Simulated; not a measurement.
## A series in volume per atom on ZrAs

Results calculated with an electronic-structure code, not measured. Plane-wave density functional theory, PAW datasets, Gaussian smearing 0.05 eV: one cell in which all forces lie under 0.002 eV/angstrom; stress (xx yy zz yz xz xy) and pressure positive in compression; site moments are of spin alone; formation energy from the elements run alike, uncorrected.

Cell of the first row (space group F-43m, No. 216):
```
CELL_PARAMETERS angstrom
0.00000 2.97790 2.97790
2.97790 0.00000 2.97790
2.97790 2.97790 0.00000
ATOMIC_POSITIONS crystal
Zr 0.00000 0.00000 0.00000
As 0.25000 0.25000 0.25000
```

Settings of every row: paw set soft_2; functional r2SCAN; spin treatment none; moment partition spheres; spin axis none; wave cutoff 500 eV; k mesh 10x10x10; SCF start atoms; lower state search light; symmetry use detected.

Atom first moment, atom hubbard u: 0 on all atoms.

Limits: the cell comes from a prototype or a list of computed structures and needn't be the stable phase.

| row | volume per atom (Å³) | pressure (GPa) |
| --- | --- | --- |
| 1 | 26.407 | 3.561 |
| 2 | 26.957 | 1.691 |
| 3 | 27.508 | -0.001 |
| 4 | 27.643 | -0.392 |
| 5 | 27.792 | -0.811 |
| 6 | 27.795 | -0.820 |
| 7 | 28.058 | -1.532 |
| 8 | 28.608 | ? |
| 9 | 29.433 | -4.752 |

Question: what pressure should row 8 give?

Worked fit of pressure. Take u = (V_r/V)^(2/3) − 1 with V_r = 27.718 Å³ an atom, which is twice the finite (Eulerian) strain; such expansions in the strain, on which the Birch-Murnaghan equation of state is built, carry the rest volume and the bulk modulus. The shown rows have u = 0.03283, 0.01873, 0.00508, 0.00181, -0.00178, -0.00185, -0.00809, -0.03923. Least squares give pressure = −0.6043 + 117.21 × u + 292.97 × u² GPa; a straight line predicts inner rows, each left out in turn, worse (root mean square 0.12 against 0.0018 GPa). The rows lie off it by 0.002, -0.003, 0.000, -0.001, 0.001, 0.000, 0.001, 0.000. The pressure vanishes at u = 0.0051, or V = 27.51 Å³ an atom, and there the bulk modulus at fixed shape and fractions is B = −V dP/dV = (2/3)(1 + u) dP/du = 80.5 GPa. The withheld row has u = -0.02085, so the fit gives −0.6043 + 117.21 × (-0.02085) + 292.97 × (-0.02085)² = -2.921 GPa.

The calculation gave -2.918 GPa. The fit lies 0.003 GPa (0.036 % of the column's range) below it; its largest miss of a shown row is 0.003 GPa.

Run times: 9 timed runs behind this (r2SCAN single point; inputs of 2 atoms) took 5.8 to 8 s of wall time each (median 6.6 s), on 2 threads of Arm Neoverse V2. Launch command: `dft run input.yaml --threads 2 --pin off --max-ram 2662MiB --backend cpu --events-out ev --progress --plain --runs-dir out`. The hosts were shared, and the program was a development build.
